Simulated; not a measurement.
**Structure relaxation of K3Pd**

Computed with an electronic-structure code, DFT PBE, scalar-relativistic, plane waves, PAW. Cutoff 420 eV, Γ-centred k mesh, Gaussian smearing, no spin polarisation in the final step.

The start puts K3Pd on the A15 structure type (Pm-3n, No. 223), with Pd in place of Si, K in place of Cr, at a guessed volume.

```
K Pd
1.0
     6.90359    0.00000    0.00000
     0.00000    6.90359    0.00000
     0.00000    0.00000    6.90359
K Pd
6 2
Cartesian
  0.0000 3.4518 1.7259
  0.0000 3.4518 5.1777
  1.7259 0.0000 3.4518
  5.1777 0.0000 3.4518
  3.4518 5.1777 0.0000
  3.4518 1.7259 0.0000
  0.0000 0.0000 0.0000
  3.4518 3.4518 3.4518
```

Cell and atoms relax at zero pressure; the relaxation can't lower the symmetry of the start.

Energies over the elements count from the elements' standard structures at the same level, with no empirical corrections.

(1) What does it relax into?

(2) What are its volume, energy, density and gap?

## Answers

(1) It keeps Pm-3n (No. 223). The result has the A15 structure. Conventional cell: a = 6.797 Å. K has 2 K at 3.40 Å, 4 Pd at 3.80 Å and 8 K at 4.16 Å; Pd is coordinated by 12 K at 3.80 Å.

Space group Pm-3n (No. 223). a = 6.797 Å, b = 6.797 Å, c = 6.797 Å, α = 90.00°, β = 90.00°, γ = 90.00°
```tsv
atom	site	symmetry	x	y	z
K	6c	-4m.2	0.0000	0.5000	0.2500
Pd	2a	m-3.	0.0000	0.0000	0.0000
```

(2) The volume per atom is 39.26 Å³, the density is 2.37 g/cm³ and the energy over the elements is 0.18 eV/atom. The gap on the 6×6×6 mesh is 0 eV (a metal).

The final run used a 6×6×6 mesh on its 8-atom cell and 0.10 eV smearing. For metals, differences of a few meV/atom aren't resolved. Symmetry constrained the relaxation, so the result can be a saddle point.

Cost: 2 runs of about 0.41 core-minutes in all, on AMD EPYC 9B45 (Zen 5) (shared hosts).